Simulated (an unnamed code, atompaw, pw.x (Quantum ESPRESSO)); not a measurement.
# From atom to crystal: PAW (atompaw) potential for sulfur

- Element: sulfur
- Generator: atompaw 4.2.0.5
- Type: PAW
- Functional: PBE
- Relativity: scalar-relativistic
- Frozen core: [Ne]
- Valence charge: 6
- Reference configuration: 3s2 3p4
- Partial waves: 3s (bound): rc 1.85 bohr; 3s channel at -0.65 Ry: rc 1.65 bohr; 3p (bound): rc 1.85 bohr; 3p channel at -0.15 Ry: rc 1.85 bohr; 3d channel at 0.25 Ry: rc 1.85 bohr; 3d channel at 0.6 Ry: rc 1.85 bohr
- Local potential: vpsmatchnc scheme with l = 3 at -0.5 Ry, radius 1.85 bohr
- Core correction: smooth core density matched at 1.30 bohr
- Augmentation charge: sinc compensation charge, radius 1.80 bohr; PAW radius 1.85 bohr; waves and projectors: custom polynom2 7 10 vanderbiltortho

Atomic tests: cutoffs needed: 15 Ry and 18 Ry (the cutoffs (Ry, on a coarse ladder) from which the occupation-weighted sum of valence levels, in a spherical-Bessel basis at the reference potential, stays within 10 and 1 mRy of its value at 400 Ry); ghost test: no extra level below or beside the all-electron valence levels (s, p, d, f tested) (spherical-Bessel basis up to 400 Ry, 20 bohr box); lowest eigenvalue of the overlap operator: 0.67 (s channel).

Crystal test: bcc S in pw.x 7.5, no spin, 15³ k-points, Fermi–Dirac smearing 0.01 Ry, cutoffs 40/400 Ry. The reference is all-electron LAPW (unnamed code) with the same functional, mesh and smearing; V0 and B0 come from Birch–Murnaghan fits to the pressures at five volumes. Errors are pseudo minus all-electron; Δ is the rms difference of the E(V) curves that follow from these fits, minima aligned, over ±6 % about the mean V0. Mesh and smearing are coarse, so the numbers serve the comparison and aren't converged zero-temperature values; the lattice is a test structure that the element need not adopt.

```
V (Å³/atom)  P all-electron (GPa)  P pseudo (GPa)
     14.895                  5.71            5.72
     15.287                  3.14            3.15
     15.679                  0.88            0.89
     16.071                 -1.10           -1.10
     16.463                 -2.84           -2.84
```

All-electron: a0 = 3.165 Å (V0 = 15.85 Å³/atom), B0 = 80.8 GPa.

Pseudopotential: mean pressure error (GPa): +0.01; a0 (Å): 3.165; a0 error (%): +0.00; B0 error (%): +0.1; Δ (meV/atom): 0.0.

At the middle volume, how do free energy and pressure move when the wave cutoff is lowered (ecutrho held at 400 Ry)?

```json
{"cutoff (Ry)": "18", "shift of F (meV/atom)": "+8.6", "shift of P (GPa)": "-0.50"}
{"cutoff (Ry)": "24", "shift of F (meV/atom)": "+0.7", "shift of P (GPa)": "-0.01"}
{"cutoff (Ry)": "32", "shift of F (meV/atom)": "+0.1", "shift of P (GPa)": "-0.01"}
```

The run at the middle volume (120 k-points, 10 iterations) took about 12 s on one core of a shared host (Intel(R) Xeon(R) Platinum 8488C, 192 threads, 744 GiB, load 39).
